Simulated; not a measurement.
Te₂Os: computed DOS

```cif
data_structure
_symmetry_space_group_name_H-M 'P 1'
_symmetry_Int_Tables_number 1
_cell_length_a 4.6246
_cell_length_b 4.6246
_cell_length_c 4.6246
_cell_angle_alpha 60.000
_cell_angle_beta 60.000
_cell_angle_gamma 60.000
_cell_volume 69.94
loop_
_atom_site_label
_atom_site_type_symbol
_atom_site_fract_x
_atom_site_fract_y
_atom_site_fract_z
_atom_site_occupancy
Os1 Os 0.00000 0.00000 0.00000 1
Te1 Te 0.25000 0.25000 0.25000 1
Te2 Te 0.75000 0.75000 0.75000 1
```

The runs use the primitive cell with vectors (0.000, 3.270, 3.270), (3.270, 0.000, 3.270), (3.270, 3.270, 0.000) Å, to which the k mesh refers.

The cell was built from the fluorite type and relaxed in the same program, and has space group Fm-3m; it needn't be a known or the stable phase.

Spin–orbit coupling is left out, though it moves levels of the heavy atoms by tenths of an eV or more.

These are results of an electronic-structure code, DFT, PBE, all-electron LAPW, scalar-relativistic, not measurements.

Settings: a Γ-centred 10×10×10 k mesh, Fermi–Dirac smearing of 0.08 eV, basis error target 1 meV/atom, no spin polarisation.

Problem. Which of the resolved shells contributes most within 0.3 eV of the Fermi level?

Solution. Os 5d, with 58 % of all states there; Te 5p follows with 26 %.

Problem. Where is the centre of the filled Os 5d states between -14 eV and the top of the filled states?

Solution. -2.95 eV from the Fermi level.

Problem. Tabulate the density of states.

Solution. States per eV and cell, averaged over 0.4 eV, from -9.8 to 5.6 eV, with energies (bin centres) from the Fermi level; empty bins are left out. The partial columns, the largest 4 alone, are projections on Löwdin-orthogonalised atomic shells (those that the program's projection atoms carry: the occupied ones and, for some elements, an empty d or f shell; other empty shells have no column), summed over atoms of an element. Weights on diffuse s and p shells depend on that basis and aren't pure angular character.
| E (eV) | total | Te 5p | Os 5d | Os 6s | Te 5s |
| --- | --- | --- | --- | --- | --- |
| -9.7 | 0.03 | 0.00 | 0.00 | 0.00 | 0.03 |
| -8.1 | 0.01 | 0.00 | 0.00 | 0.00 | 0.00 |
| -7.7 | 0.38 | 0.27 | 0.02 | 0.07 | 0.01 |
| -7.3 | 0.73 | 0.52 | 0.03 | 0.14 | 0.02 |
| -6.9 | 0.73 | 0.52 | 0.04 | 0.12 | 0.04 |
| -6.5 | 1.02 | 0.77 | 0.10 | 0.10 | 0.04 |
| -6.1 | 2.59 | 1.94 | 0.46 | 0.11 | 0.06 |
| -5.7 | 3.55 | 2.51 | 0.85 | 0.09 | 0.07 |
| -5.3 | 2.48 | 1.67 | 0.67 | 0.06 | 0.05 |
| -4.9 | 2.19 | 1.39 | 0.59 | 0.09 | 0.08 |
| -4.5 | 1.15 | 0.70 | 0.30 | 0.05 | 0.08 |
| -4.1 | 0.72 | 0.43 | 0.24 | 0.01 | 0.02 |
| -3.7 | 2.03 | 1.14 | 0.77 | 0.03 | 0.05 |
| -3.3 | 2.09 | 1.03 | 0.91 | 0.05 | 0.06 |
| -2.9 | 4.01 | 1.62 | 2.15 | 0.06 | 0.09 |
| -2.5 | 2.07 | 0.86 | 1.01 | 0.05 | 0.08 |
| -2.1 | 3.76 | 0.61 | 2.77 | 0.13 | 0.10 |
| -1.7 | 4.79 | 0.70 | 3.76 | 0.06 | 0.08 |
| -1.3 | 2.74 | 0.82 | 1.66 | 0.03 | 0.08 |
| -0.9 | 1.52 | 0.67 | 0.69 | 0.01 | 0.08 |
| -0.5 | 0.95 | 0.41 | 0.43 | 0.00 | 0.08 |
| -0.1 | 0.73 | 0.18 | 0.44 | 0.00 | 0.09 |
| 0.3 | 1.80 | 0.56 | 0.96 | 0.01 | 0.19 |
| 0.7 | 1.44 | 0.61 | 0.62 | 0.00 | 0.10 |
| 1.1 | 0.83 | 0.45 | 0.27 | 0.00 | 0.03 |
| 1.5 | 1.38 | 0.85 | 0.41 | 0.00 | 0.01 |
| 1.9 | 6.12 | 3.43 | 2.37 | 0.03 | 0.03 |
| 2.3 | 1.98 | 1.05 | 0.50 | 0.15 | 0.02 |
| 2.7 | 2.39 | 0.90 | 0.40 | 0.55 | 0.04 |
| 3.1 | 2.23 | 0.83 | 0.27 | 0.61 | 0.04 |
| 3.5 | 1.30 | 0.45 | 0.11 | 0.39 | 0.02 |
| 3.9 | 0.53 | 0.10 | 0.02 | 0.15 | 0.01 |
| 4.3 | 0.44 | 0.05 | 0.02 | 0.09 | 0.01 |
| 4.7 | 0.58 | 0.03 | 0.02 | 0.06 | 0.01 |
| 5.1 | 1.09 | 0.04 | 0.03 | 0.08 | 0.01 |
| 5.5 | 1.71 | 0.07 | 0.04 | 0.13 | 0.01 |

The run behind this (3 atoms in its input) took 83 s (wall time) on one thread (processor not recorded). Launch command: `dft run input.yaml --threads 1 --pin off --max-ram 3072MiB --backend cpu --events-out ev --progress --plain --runs-dir out`. The program was a development build.
